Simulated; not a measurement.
What strain does to SnS₂ (3R-MoS2 type)

SnS₂ in the 3R-MoS2 structure, relaxed with r2SCAN+rVV10 in a PAW code. The symmetry is R3m (No. 160, trigonal); a = 3.579 Å, c = 18.243 Å in the conventional setting, 22.49 Å³ an atom. Sn has 6 S at 2.61 Å; S has 3 Sn at 2.61 Å.

The axes x, y and z are those of this cell:
```
CELL_PARAMETERS angstrom
1.78954 1.03319 6.08114
-1.78954 1.03319 6.08114
0.00000 -2.06638 6.08114
ATOMIC_POSITIONS crystal
Sn 0.00000 0.00000 0.00000
S 0.42113 0.42113 0.42113
S 0.24553 0.24553 0.24553
```

Unstrained: With r2SCAN the valence top lies at Γ–S₀ (0.53 of the way from Γ) and the conduction bottom at k = (0.206, 0.206, -0.326), 0.774 eV higher; the smallest vertical gap, at Γ, is 1.241 eV. With HSE06 the valence top lies at Γ–S₀ (0.53 of the way from Γ) and the conduction bottom at k = (0.206, 0.206, -0.326), 1.277 eV higher; the smallest vertical gap, at Γ, is 1.628 eV. Meshes: r2SCAN 8×8×8, HSE06 6×6×6. Strains are changes of length per length. After each strain the atoms were relaxed again with r2SCAN+rVV10 in this cell and within any symmetry left, so distortions that break it or need a larger cell weren't tested; points keep the names that they have in the unstrained zone. (Calculated; spin-unpolarised; the phase may be known or hypothetical.)

Changes of the least gap in eV (an overlap counts as a negative gap):
```
                  strain  volume change (%)  space group  r2SCAN  HSE06
uniaxial -2.47 % along x               -2.5           Cm  -0.025      –
```

Uniaxial -2.47 % along x, other directions held. r2SCAN: the gap goes from 0.774 to 0.749 eV (-0.025 eV); the edges go from Γ–S₀ (0.53) → (0.206, 0.206, -0.326) to Γ–S₀ (0.58) → (0.180, -0.346, 0.182).

Spin-orbit coupling is left out.

Where an edge lies off the special points, it is a point of the mesh or the k point where a search put PBE's edge or least direct gap, reused for the other functionals, whose own edges may lie a little apart.

Coordinates of k points refer to the reciprocal vectors of the primitive cell of the runs.

Run times: 7 timed runs behind this (inputs of 3 atoms) took 5.1 s to 3.1 min of wall time each (median 24 s), on 2 to 4 threads of Arm Neoverse N1 or Arm Neoverse V2. Among them: PBE band structure, 5.1 s on 2 threads; r2SCAN single point (2 runs), 9.7 to 21 s each on 2 to 4 threads; r2SCAN+rVV10 relaxation, 78 s on 2 threads; HSE06 single point, 3.1 min on 2 threads. Launch command of the longest: `dft run input.yaml --threads 2 --pin off --max-ram 2211MiB --backend cpu --events-out ev --progress --plain --runs-dir out`. Each time covers all that its run computed. The hosts were shared, and the program was a development build.
